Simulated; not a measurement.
# Zr3Cu4Si6: forces, levels, charges and fields

One self-consistent run on Zr3Cu4Si6 (a thin film with vacuum on both sides), nothing relaxed, to see the work function and the charge across the slab.

All numbers below are computed with an electronic-structure code (DFT, PBE, with U_eff = 1.42 eV on Cu d, dipole correction along c, collinear spin, plane waves, PAW).

### 1 The system as given

Cell: a = 3.757 Å, b = 3.754 Å, c = 30.321 Å, α = 90.00°, β = 90.00°, γ = 89.84°. First neighbours, in Å of the first eight atoms: Si1: 4 Cu at 2.29 to 2.50, 4 Zr at 2.74 to 2.99; Si2: 4 Cu at 2.32 to 2.60; Zr3: 8 Si at 2.77 to 3.06, 5 Cu at 3.06 to 3.19; Si4: 2 Si at 2.44 to 2.50, 4 Zr at 2.65 to 2.99; Si5: 2 Si at 2.44 to 2.50, 4 Zr at 2.63 to 2.94; Si6: 4 Cu at 2.24 to 2.63, 1 Si at 2.30, 4 Zr at 2.77 to 2.90; Si7: 4 Cu at 2.23 to 2.43, 1 Si at 2.30, 4 Zr at 2.83 to 3.06; Cu8: 4 Si at 2.23 to 2.60.

Coordinates:

```xyz
13
Lattice="3.7570 0.0000 0.0000 0.0106 -3.7535 0.0000 0.0000 0.0000 30.3208" Properties=species:S:1:pos:R:3 pbc="T T T"
Si    0.5657   -0.6646   16.7039
Si    0.5574   -0.6185    8.5000
Zr    0.5079   -0.6186   12.6745
Si    2.3254   -0.8649   19.8535
Si    0.4881   -2.4569   19.6510
Si    2.3428   -2.5476   13.6855
Si    2.5150   -2.4415   11.3904
Cu    0.6502   -2.5982   10.1828
Cu    2.5024   -0.6448    9.9477
Cu    0.7151   -2.4056   15.2241
Cu    2.4730   -0.7117   15.1484
Zr    2.3165   -2.4841   17.7593
Zr    0.5469   -0.6871   21.8208
```

The run starts from a saved solution of this cell (checkpoint.read), perhaps found on another mesh. Its moments: no atom with a moment over 0.3 μB. Earlier runs from 5 starts met 2 states, and this was the lowest.

### 2 Self-consistent run

Contents of input.yaml:

```yaml
crystal:
  lattice:
    - [3.756957, 0.0, 0.0]
    - [0.010634, -3.753511, 0.0]
    - [0.0, 0.0, 30.32083864]
  atoms:
    - { symbol: Si, position: [0.150061, 0.177053, 0.55090553], spin: 0.0 }
    - { symbol: Si, position: [0.14791, 0.164773, 0.28033525], spin: 0.0 }
    - { symbol: Zr, position: [0.13472, 0.164812, 0.41801171], spin: 0.0 }
    - { symbol: Si, position: [0.618316, 0.230436, 0.65477922], spin: 0.0 }
    - { symbol: Si, position: [0.128053, 0.654562, 0.6481013], spin: 0.0 }
    - { symbol: Si, position: [0.621662, 0.678732, 0.45135648], spin: 0.0 }
    - { symbol: Si, position: [0.667588, 0.65046, 0.37566137], spin: 0.0 }
    - { symbol: Cu, position: [0.171116, 0.692211, 0.33583566], spin: 1.0 }
    - { symbol: Cu, position: [0.66558, 0.171782, 0.32808078], spin: 1.0 }
    - { symbol: Cu, position: [0.188516, 0.640882, 0.50210066], spin: 1.0 }
    - { symbol: Cu, position: [0.657717, 0.189605, 0.49960325], spin: 1.0 }
    - { symbol: Zr, position: [0.61471, 0.661804, 0.58571159], spin: 0.0 }
    - { symbol: Zr, position: [0.145046, 0.183058, 0.71966475], spin: 0.0 }
kpoints:
  mp_grid: { grid: [5, 5, 1], shift: [0.0, 0.5, 0.0] }
magnetization:
  spin_polarized: true
scf:
  occupations: { method: fermi_dirac, width: 0.031 }
  lower_state_search: "off"
  max_iter: 200
hamiltonian:
  pseudopotentials: { kind: paw }
  xc: pbe
  hubbard: { projectors: atomic, sites: [{ species: Cu, l: d, u_eff: 1.42 }] }
efield:
  axis: 3
  dipole_correction: true
basis:
  ecutwfc: 420
  fft_grid_basis: typed
output:
  forces: true
  stress: true
  eigenvalues: true
  populations: true
  elf: true
  write_potential: true
  volumetric_format: npy
  dos:
    e_range: [-12, 8]
    de: 0.05
    projected: { site_lists: { Cu: [Cu], Si: [Si], Zr: [Zr] } }
    method: { smearing: { sigma: 0.1, scheme: gaussian } }
  write_potential_components: true
checkpoint:
  read: saved_state
```

The run is started by

```
> dft run input.yaml --threads 2 --pin off --max-ram 5120MiB --backend cpu --events-out ev --progress --plain --runs-dir out
```

Log:

```text
[... 1 line left out ...]
Warning: RAYON_NUM_THREADS=2 ignored (pool sized by the plan → 2); use --threads N
Engine: dft, x86_64-unknown-linux-gnu
Pseudopotentials: kind: paw
Pseudopotential: Si, paw, valence charge 4, recommended cutoff 420 eV (normal), Si.paw
Pseudopotential: Zr, paw, valence charge 12, recommended cutoff 420 eV (normal), Zr.paw
Pseudopotential: Cu, paw, valence charge 19, recommended cutoff 420 eV (normal), Cu.paw
Functional definition: PBE
  parameter kappa = 0.804
  parameter beta = 0.06672455060314922
  exchange = pbe_x(kappa = kappa, mu = beta*pi^2/3)
  correlation = pbe_c(beta = beta)
Crystal: 13 atoms, lattice volume = 427.578 Å³
Basis set: ecut = 420 eV, 8337 PW (Γ), exchange–correlation on 54×54×432 points (8 copies of the dense FFT grid, shifted against one another)
Bands: 84, of which v1, the nominal top of the filled ones, is band 68 counted from 1 (67 counted from 0)
Symmetry: 1 space group operations
k-points: 13 of 25 (time reversal used)
Non-local potential: Si, projectors of the file, l = 0: 2, l = 1: 2, l = 2: 2
Non-local potential: Zr, projectors of the file, l = 0: 3, l = 1: 2, l = 2: 2, l = 3: 2
Non-local potential: Cu, projectors of the file, l = 0: 3, l = 1: 2, l = 2: 3, l = 3: 1
PAW form: soft (Blöchl's): semilocal exchange-correlation on the pseudo side does not see the compensation charge
PAW one-centre angular grid: Si, 110 points (default); XC on 64 Gauss nodes
PAW one-centre angular grid: Zr, 590 points (default); XC on 64 Gauss nodes
PAW one-centre angular grid: Cu, 590 points (default); XC on 64 Gauss nodes
Initial density: read from a saved state, or passed on in memory by an earlier SCF of this step, an earlier step, the calling program or the single point that the run made first
Starting moments: Σ|m| = 4 μB on 4 of 13 sites; this step starts from the density that it was given
Initial wavefunctions: pseudopotential atomic-orbital guess
Functional: x = pbe(κ = 0.804, μ = 0.2195149727645171), c = pbe(β = 0.06672455060314922)
SCF iter   1: F=—  HF=-42866.949387 eV  |F-HF|=—  |Δ(HF+E_count)|=         —  Δρ=5.07e-3 (↑5.07e-3 ↓3.64e-3)  dr2=5.80e0  dr2_m=4.60e-2  M=-0.014 μB ∫|m|=0.067 μB  β_m=0.30  ethr=3.10e-3  p=0.139 e·Å  D=5.90e-2 V/Å  ΔV_dip=-1.79 eV  dr2_dipole=3.96e0  V_vac-E_F(+/−)=3.73/5.53 eV  ⟨swp⟩=8.0  Hψ=9356  notcnv=0  defer=1
efield: sawtooth ramp at fractional position 0.9500 (placed from the atoms, in the widest stretch of the axis that holds none; the zero of the levels goes with the place), width 0.1000; the density the first Hamiltonian is built on has a dipole p = 0.139 e·Å; the dipole correction subtracts the counter field D = 5.90e-2 V/Å, which shifts the + side's vacuum level by -1.79 eV against the − side's; the planar-averaged density in the ramp window peaks in size at 1.8e-4 e/Å³
preconditioner: auto → none  [metal: Δε(μ)=0.008 eV  Ē_g=6.361 eV  σ=0.031 eV  W_gap=0.07  n_scr=80 (ndim 8)  ℏωp=16.1 eV  f_vac=0.455  D(μ)=7.66/eV (n_scr^D=44)]
SCF iter   2: F=—  HF=-42970.670153 eV  |F-HF|=—  |Δ(HF+E_count)|=    1.04e2  Δρ=6.26e-2 (↑6.25e-2 ↓6.26e-2)  dr2=6.83e3  dr2_m=2.26e-2  M=0.170 μB ∫|m|=0.312 μB  β_m=0.30  ethr=3.10e-3  p=-1.159 e·Å  D=-4.90e-1 V/Å  ΔV_dip=14.87 eV  dr2_dipole=6.08e3  V_vac-E_F(+/−)=11.48/-3.38 eV  ⟨swp⟩=20.2  Hψ=18560  notcnv=0  defer=198  κ⁻¹=1.0e0(r=1)
SCF iter   3: F=—  HF=-42867.745224 eV  |F-HF|=—  |Δ(HF+E_count)|=    1.03e2  Δρ=6.41e-3 (↑6.41e-3 ↓6.06e-3)  dr2=1.23e1  dr2_m=9.80e-3  M=-0.005 μB ∫|m|=0.050 μB  β_m=0.30  ethr=3.10e-3  p=0.176 e·Å  D=7.44e-2 V/Å  ΔV_dip=-2.26 eV  dr2_dipole=2.03e-2  V_vac-E_F(+/−)=3.68/5.93 eV  ⟨swp⟩=9.9  Hψ=11048  notcnv=0  defer=164  κ⁻¹=3.1e-4(r=2)
[... 5 lines left out ...]
spin-set hold released at iteration 7 (site moments contracting): the magnetisation degrees of freedom join the quasi-Newton model from the next iteration; the mixer history was flushed
[... 25 lines left out ...]
iter 28 did not close the SCF: its close was put off for a magnetic moment that had not settled (scf_convergence_deferred on its scf_iter line)
SCF iter  28: F=-42867.466406 eV  HF=-42867.466406 eV  |F-HF|=5.52e-9  |Δ(HF+E_count)|=   7.79e-9  Δρ=2.22e-7 (↑2.21e-7 ↓2.22e-7)  dr2=1.40e-10  dr2_m=1.85e-10  M=-0.000 μB ∫|m|=0.001 μB  β_m=1.20  ethr=1.00e-12  p=0.110 e·Å  D=4.66e-2 V/Å  ΔV_dip=-1.41 eV  dr2_dipole=4.53e-11  V_vac-E_F(+/−)=3.55/4.97 eV  ⟨swp⟩=6.0  Hψ=12081  notcnv=0  κ⁻¹=2.1e-5(r=8)
SCF iter  29: F=-42867.466406 eV  HF=-42867.466406 eV  |F-HF|=4.60e-9  |Δ(HF+E_count)|=   3.27e-9  Δρ=1.79e-7 (↑1.79e-7 ↓1.77e-7)  dr2=5.17e-11  dr2_m=1.19e-10  M=-0.000 μB ∫|m|=0.000 μB  ethr=1.00e-12  p=0.110 e·Å  D=4.66e-2 V/Å  ΔV_dip=-1.41 eV  dr2_dipole=5.98e-12  V_vac-E_F(+/−)=3.55/4.97 eV  ⟨swp⟩=6.1  Hψ=11788  notcnv=0
WARN: the starting moments were not kept: the SCF closed with an absolute magnetisation of 4.6e-4 μB, where they sum to 4 μB in size (4 sites). That is at most 0.1 of that sum. Measured as dr2_m measures the in/out step, that magnetisation stands 8.7e-9 eV from none, at or under the dr2_threshold of 1.0e-7 eV: it is no larger than a step whose dr2_m would equal this threshold. The system may hold no moment; this SCF shows only that its start led to no more than that. This SCF took its magnetisation from a saved state (the deck's checkpoint.read, a session's seed or a resume), or from the single point or search that the run made first, and not from the starting moments. Where the run's atoms have moved since that state, how it is taken is a key of its own (checkpoint.density_extrapolation: follow_atoms, where typed, takes the whole of its magnetisation to them with its atoms, but for some exceptions; the density_extrapolation keyword of a session's seed is the same key). To be rid of a resumed run's state, run its deck in a fresh run directory. To be rid of the state of a single point that the run made first, give starting moments in the input or, where a deck that gives them still makes one, type scf.lower_state_search: off. To try another start, run it without that state.
SCF 1 converged in 29 iterations: F = -42867.466406 eV  dr2 = 5.17e-11
WARN: The output density's exchange-correlation potential varies sharply where the density is thin. Do not read a vacuum level from v_tot or v_xc, or from such a field of the output density. On a cell that repeats whose density bears no net charge and no dipole along the vacuum's axis use v_es (v_loc + v_h of the components); under efield.dipole_correction with no amplitude use v_es + v_field, which holds any external_charges[].barrier, or the levels of the report's work_function block, which leave it out; under a non-zero efield.amplitude the vacuum is tilted and has no level; on a cell that repeats and bears such a dipole with no correction it is tilted too, and efield.dipole_correction with no amplitude gives each side of its ramp a level where efield: is served; in a cell that repeats whose density bears a net charge (total_charge, or a fill off its count) it is curved and has none; of a slab under crystal.periodic whose density bears no net charge use v_es, which has a level on each side, short of where the two are joined; of another it falls or rises all the way out and has none; of a slab beside external_charges read slab_vacuum_level instead, which it has where they leave it neutral. The grid or the basis barely resolves most such structure, and the values can differ between equally converged runs; as a rule a tighter scf.convergence.dr2_threshold does not remove it. Where the density itself ripples (under the LDA too) a higher basis.ecutwfc lessens it. The files hold the spikes' plane waves up to the density's cutoff. Files: v_tot_of_output_density and the like, and their columns of v_z.tsv (output.write_potential); v_xc_of_output_density and the like, and their columns of v_comp_z.tsv (output.write_potential_components). Measured: with its Gaussian average of σ = 0.25 Å subtracted twice, the exchange-correlation potential is over 0.1 eV at 4 of the grid points where the equally averaged density (valence and model cores) is under 1e-3 e/Å³, and 0.121 eV at the most among them, at an averaged density of 9.7e-4 e/Å³. The input density's (outcome.potential() and, of a run that writes arrays, v_tot and v_xc) is over 0.1 eV, so measured, at 4 points of its own thin density, 0.121 eV at the most. See output.write_potential in the manual, Limitations
this state was not tested for a lower state beside it, because the mixer in use, unlike msr1, does not test its closes by its own steps (another_mixer; see scf.mixing.algorithm and scf.lower_state_search)
SCF converged after 29 iterations
Magnetization: -0.0003 μB (67.9998 up, 68.0002 down)
Absolute magnetization: 0.0005 μB (∫|ρ↑−ρ↓|, with the PAW one-centre terms)
Spin contamination: 0.0000 ħ² per cell (⟨S²⟩ above its minimum at these occupations)
Per-site moments (μB) at R_I (Å): [(2.0110982162481455e-6, 0.9445421748936911), (-1.1759844854407408e-5, 0.9567771660979779), (1.2879654804345718e-5, 1.143073263511154), (5.087707318811623e-6, 1.0063081363928097), (-8.373798000163379e-7, 1.0063081363928097), (1.376695909786661e-6, 0.9257793659089055), (2.5939500808288673e-7, 0.9186938702777855), (-2.249098239599126e-6, 0.9186938702777855), (-8.373672287935893e-6, 0.9505157426196086), (3.2068249434952266e-6, 0.9257793659089055), (2.786717414783706e-6, 0.9698295781786739), (-1.1945107227781538e-5, 1.0853095704367657), (-8.47104600175939e-5, 1.0964662064614046)]
Free energy (F): -42867.466406 eV
Harris-Foulkes:  -42867.466406 eV  (|F-HF|=4.60e-9)
Internal energy: -42867.439937 eV  (E = F + TS)
E sigma→0 (E₀):  -42867.453172 eV
Entropy (-TS):   -0.026468 eV (-2.036 meV/atom)
Fermi energy:    4.000384 eV
Dipole field:    D = 0.046623 V/Å  (p = 0.110167 e·Å, saw-weighted, corrected)
Work function:   Φ+ = 3.5548 eV   Φ− = 4.9685 eV
Levels:          The Fermi level and band energies are counted from a zero that moves with the ramp; work functions are not
--- Per-component energies (eV) ---
  E_band       = -3164.065510
  E_kinetic    = 2439.792960
  E_local      = -218873.297281  (includes V_loc(G=0)·N_el)
  E_nonlocal   = 1944.887788
  E_hartree    = 107356.648718
  E_xc         = -1177.049335
  E_vxc        = -1319.211735  (∫ρ·V_xc dr)
  E_hubbard    = 0.490804  (on-site DFT+U / exact-exchange correction)
  E_vhub       = -26.917987  (the Hubbard potential's part of the band-sum identity)
  E_paw        = -18581.233752  (= ΣΔE_a)
  E_vpaw       = -2048.034829  (= ΣTr[D̂ρ^β])
  E_aug_tail   = 0.001200  (compensation charges beyond the density's cutoff)
  E_efield     = 0.002568  (sawtooth field / dipole correction)
  E_vefield    = 5.416556  (∫n·V_field dr)
  E_ewald      = 84022.316392
  E_smearing   = -0.026468  (= −TS)
  E_closure    = 0.000000  (closes the sum)
  Σ components = -42867.466406   (vs F -42867.466406, Δ=0.00e0)
--- Forces (eV/Å), atoms counted from 1 ---
  atom   1  Si    -0.39044629     0.75973557     0.67345935
  atom   2  Si     0.33392823    -0.17389554     0.33935487
  atom   3  Zr     0.21970871    -0.13009655    -0.61520236
  atom   4  Si     0.35205557     1.00423141     0.12829105
  atom   5  Si    -0.21496162    -0.54957081     1.79660250
  atom   6  Si     1.14102400     0.00678917     0.50721260
  atom   7  Si    -0.19780418    -0.42426372     0.66907682
  atom   8  Cu    -0.22221128     0.30790454    -0.98816412
  atom   9  Cu    -0.28533417     0.24948726     0.15172258
  atom  10  Cu    -1.43159767    -1.11063233    -0.05282484
  atom  11  Cu     0.22894868     0.68814697     0.15103229
  atom  12  Zr     0.86753316    -0.79254241    -2.48611267
  atom  13  Zr    -0.40084275     0.16470611    -0.27444838
  max |Σ_I F_I| component: 3.73e-7 eV/Å
--- Stress (GPa, compression-positive) ---
       -0.419029       0.201586      -0.576646
        0.201586      -2.099792       0.979470
       -0.576646       0.979470       0.577917
  P = ⅓ Tr σ = -0.6470 GPa (-6.470 kbar)
--- Band table (eV; the first three rows and the last of 26) ---
[... 4 lines left out ...]
Occupation matrices written to <dir>
--- Löwdin populations: 13 sites ---
  site symbol       q [e]    m [muB]
     0     Si      4.5925     0.0000
     1     Si      4.3771    -0.0000
     2     Zr     11.7515     0.0000
     3     Si      4.0740     0.0000
     4     Si      4.0399    -0.0000
     5     Si      4.4872     0.0000
     6     Si      4.5142     0.0000
     7     Cu     18.3873    -0.0000
     8     Cu     18.3806    -0.0000
     9     Cu     18.3620     0.0000
    10     Cu     18.3666     0.0000
    11     Zr     11.7708    -0.0000
    12     Zr     11.7242    -0.0003
  spilling = 0.008618 (of n_electrons = 136.000000)
```

Run time: 3.8 min. Hardware: 2 threads of Intel Xeon Platinum 8259CL at 2.50GHz (Skylake/Cascade Lake), shared host; peak memory 1.4 GiB.

### 3 How far from equilibrium

The largest forces, with each atom's nearest neighbour:

| atom | force (eV/Å) | nearest | distance (Å) | direction |
| --- | --- | --- | --- | --- |
| Zr12 | 2.750 | Si5 | 2.63 | away from it |
| Si5 | 1.891 | Si4 | 2.44 | across |
| Cu10 | 1.813 | Si6 | 2.24 | away from it |
| Si6 | 1.249 | Cu10 | 2.24 | across |
| Si1 | 1.088 | Cu10 | 2.29 | away from it |
| Si4 | 1.072 | Si5 | 2.44 | away from it |
| Cu8 | 1.059 | Si7 | 2.23 | away from it |
| Si7 | 0.817 | Cu8 | 2.23 | across |

Diagonalising the stress gives -2.49, -0.51, 1.06 GPa, so P = -0.65 GPa (positive in compression). They are means over slab and vacuum.

### 4 Density of states

Counts of states in windows (eV from the Fermi level; Gaussian smearing of 0.1 eV), total and projected:

| from | to | total | Cu d | Si s | Si p | Zr d |
| --- | --- | --- | --- | --- | --- | --- |
| -4.5 | -4.0 | 11.18 | 9.29 | 0.15 | 1.08 | 0.39 |
| -4.0 | -3.5 | 11.00 | 9.23 | 0.21 | 1.02 | 0.30 |
| -3.5 | -3.0 | 6.08 | 4.30 | 0.28 | 0.95 | 0.26 |
| -3.0 | -2.5 | 3.55 | 1.13 | 0.24 | 1.43 | 0.46 |
| -2.5 | -2.0 | 3.77 | 0.81 | 0.13 | 1.67 | 0.84 |
| -2.0 | -1.5 | 3.82 | 0.74 | 0.11 | 1.56 | 1.16 |
| -1.5 | -1.0 | 4.40 | 0.45 | 0.17 | 1.83 | 1.56 |
| -1.0 | -0.5 | 3.42 | 0.34 | 0.13 | 1.35 | 1.30 |
| -0.5 | 0.0 | 4.04 | 0.26 | 0.15 | 1.25 | 1.79 |
| 0.0 | 0.5 | 3.13 | 0.16 | 0.10 | 0.94 | 1.55 |
| 0.5 | 1.0 | 2.56 | 0.11 | 0.08 | 0.73 | 1.35 |
| 1.0 | 1.5 | 3.75 | 0.13 | 0.13 | 0.88 | 2.14 |
| 1.5 | 2.0 | 4.36 | 0.15 | 0.21 | 1.07 | 2.38 |

### 5 Atomic charges

By element, from the tables in the log (a charge is positive for electrons lost):

| element | atoms | Löwdin charge (e) |
| --- | --- | --- |
| Si | 6 | -0.59 to -0.04 |
| Zr | 3 | +0.23 to +0.28 |
| Cu | 4 | +0.61 to +0.64 |

Löwdin charges rest on a small set of atomic orbitals that misses 0.9 % of the electrons, so they need not add up to the cell's charge and can differ from Bader's even in sign.

Occupation eigenvalues of the Hubbard shells:

| atom | shell | spin | eigenvalues |
| --- | --- | --- | --- |
| Cu8 | d | up | 0.98 0.98 0.98 0.98 0.99 |
| Cu8 | d | down | 0.98 0.98 0.98 0.98 0.99 |
| Cu9 | d | up | 0.97 0.98 0.98 0.98 0.99 |
| Cu9 | d | down | 0.97 0.98 0.98 0.98 0.99 |
| Cu10 | d | up | 0.98 0.98 0.99 0.99 0.99 |
| Cu10 | d | down | 0.98 0.98 0.99 0.99 0.99 |
| Cu11 | d | up | 0.98 0.98 0.98 0.99 0.99 |
| Cu11 | d | down | 0.98 0.98 0.98 0.99 0.99 |

### 6 Real-space fields

Maps in the plane spanned by b and c at height 0.150 along a (axes of the input's cell), one cell: b runs left to right (11 points from zero), c bottom to top (26 points), 90° apart. Near the nuclei they are pseudo-fields.

Valence density. Ten steps from '0' (0.00 e/Å³) to '9' (54.50 e/Å³), finer at the low end (step k begins (100^(k/10) - 1)/99 of the way up):
```
00000000000
00000000000
00000000000
00000000000
00000000000
00000000000
34443100001
12221000000
00000100010
00000011100
01110000000
10001110001
00001379731
00000000000
34443100001
01110000000
00000147841
11110011111
10001000000
00000000000
00000000000
00000000000
00000000000
00000000000
00000000000
00000000000
```

ELF. Ten even steps from '0' (0.00) to '9' (0.93):
```
00000000000
00000000000
00000000000
00000000000
00000001100
00000023320
88588313313
25652368863
52246523357
10012689985
87778642247
62237632247
23332259621
10011222232
85177112214
13321133321
22222125621
66456411124
87779852368
99998610027
12221000000
00000000000
00000000000
00000000000
00000000000
00000000000
```

Atoms within 0.2 Å of the plane, in fractions of b and c: Si at (0.18, 0.55), Si at (0.16, 0.28), Zr at (0.16, 0.42), Si at (0.65, 0.65), Cu at (0.69, 0.34), Cu at (0.64, 0.50), Zr at (0.18, 0.72).

At the density minimum on each short contact:

| contact | length (Å) | minimum at (fraction) | density (e/Å³) | ELF |
| --- | --- | --- | --- | --- |
| Si7–Cu8 | 2.227 | no inner minimum | – | – |
| Si6–Si7 | 2.304 | no inner minimum | – | – |
| Cu10–Cu11 | 2.442 | 0.50 | 0.346 | 0.24 |
| Si5–Zr12 | 2.631 | no inner minimum | – | – |

Plane means along the normal (potential in eV from the Fermi level):

```
height (Å)  potential (eV)  density (e/Å³)
       0.0            4.26           0.000
       1.4            4.92           0.000
       2.8            4.97           0.000
       4.3            4.97           0.000
       5.7            4.95           0.001
       7.1            4.23           0.027
       8.5           -5.52           0.159
       9.9          -13.19           3.160
      11.4           -7.71           0.235
      12.8          -12.36           0.714
      14.2           -4.51           0.279
      15.6           -9.32           1.040
      17.1           -9.86           0.375
      18.5           -3.02           0.312
      19.9          -14.09           0.276
      21.3           -5.76           0.433
      22.7           -1.02           0.113
      24.2            3.23           0.007
      25.6            3.54           0.000
      27.0            3.55           0.000
      28.4            3.55           0.000
      29.8            4.04           0.000
```

### 7 Summary of results

```
                                                 quantity                value
                                            largest force   2.750 eV/Å on Zr12
                                                character                metal
density of states, mean within 0.25 eV of the Fermi level  8.4 per eV per cell
                                                  moments                 none
                        work function, upper / lower face       3.55 / 4.97 eV
```

What this shows: It is a metal; within 0.25 eV of the Fermi level the density of states averages 8.4 per eV per cell, mostly Zr d (47 %) and Si p (30 %). Forces reach 2.7 eV/Å, so the geometry is far from rest and the levels are not those of the relaxed cell. The work function is 3.55 eV on the upper face and 4.97 eV on the lower; the step of 1.41 eV comes from the slab's dipole of 0.11 e·Å. Zr12 feels the largest force, 2.75 eV/Å, so the positions are not relaxed. The state carries no moments.

Caveats: the exchange-correlation potential is rough where the density is thin; the k mesh is coarse if the cell is a metal; stress is the mean over slab and vacuum.
